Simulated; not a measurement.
The calculation used an electronic-structure code, DFT PBE, scalar-relativistic, plane waves, PAW. Settings: cutoff 420 eV, Γ-centred meshes spaced at most about 0.3 Å⁻¹, and about 0.25 Å⁻¹ or finer for metals (2π included), Gaussian smearing. No spin polarisation.

Each guess is relaxed in cell and atoms at zero pressure, on a coarse mesh first where it starts far from rest and then on a converged one. The steps can't lower the symmetry of the start, but it can rise. Energies are static (0 K, no zero-point motion).

Two unrelaxed guesses for Ge₈Mo₃W:

A.

```xyz
12
Lattice="5.0565 0.0000 0.0000 0.0000 5.0565 0.0000 0.0000 0.0000 8.8224" Properties=species:S:1:pos:R:3 pbc="T T T"
Ge    0.0000    2.5283    2.9405
Ge    0.0000    0.0000    7.3517
Ge    2.5283    2.5283    7.3517
Ge    2.5283    0.0000    2.9405
Ge    0.0000    2.5283    5.8819
Ge    0.0000    0.0000    1.4707
Ge    2.5283    2.5283    1.4707
Ge    2.5283    0.0000    5.8819
Mo    0.0000    2.5283    0.0000
Mo    0.0000    0.0000    4.4112
Mo    2.5283    0.0000    0.0000
W     2.5283    2.5283    4.4112
```

B.

```xyz
12
Lattice="5.0565 0.0000 0.0000 0.0000 5.0565 0.0000 0.0000 0.0000 8.8224" Properties=species:S:1:pos:R:3 pbc="T T T"
Ge    0.0000    0.0000    2.9405
Ge    0.0000    2.5283    7.3517
Ge    2.5283    0.0000    7.3517
Ge    2.5283    2.5283    2.9405
Ge    0.0000    0.0000    5.8819
Ge    0.0000    2.5283    1.4707
Ge    2.5283    0.0000    1.4707
Ge    2.5283    2.5283    5.8819
Mo    0.0000    0.0000    0.0000
Mo    0.0000    2.5283    4.4112
Mo    2.5283    0.0000    4.4112
W     2.5283    2.5283    0.0000
```

Problem. Do they relax into the same structure? If not, which is lower?

Solution. Yes. Both fall into one structure. A: P4/mmm at 18.8 Å³/atom → P4/mmm at 15.4 Å³/atom; B: P4/mmm at 18.8 Å³/atom → P4/mmm at 15.4 Å³/atom. Conventional cell: a = 4.721 Å, c = 8.287 Å. Ge on a site of symmetry 4mm is surrounded by 5 Ge at 2.68–2.77 Å, 5 Mo at 2.71–2.80 Å and 4 Ge at 3.34 Å; around Ge on a site of symmetry 2mm lie 5 Ge at 2.69–2.78 Å, 2 W at 2.72 Å, 3 Mo at 2.72–2.80 Å and 4 Ge at 3.34 Å; Mo on a site of symmetry 4/mmm is surrounded by 10 Ge at 2.72–2.80 Å and 4 W at 3.34 Å; W has 10 Ge at 2.72–2.81 Å and 4 Mo at 3.34 Å; 2 more sites not described.

```
CELL_PARAMETERS angstrom
4.72134 0.00000 0.00000
0.00000 4.72134 0.00000
0.00000 0.00000 8.28665
ATOMIC_POSITIONS crystal
Ge 0.00000 0.00000 0.33821
Ge 0.00000 0.50000 0.83775
Ge 0.50000 0.00000 0.83775
Ge 0.50000 0.50000 0.33864
Ge 0.00000 0.00000 0.66179
Ge 0.00000 0.50000 0.16225
Ge 0.50000 0.00000 0.16225
Ge 0.50000 0.50000 0.66136
Mo 0.00000 0.00000 0.00000
Mo 0.00000 0.50000 0.50000
Mo 0.50000 0.00000 0.50000
W 0.50000 0.50000 0.00000
```

Ends held by symmetry can be saddle points. Spin–orbit coupling, which can matter for W, is left out.
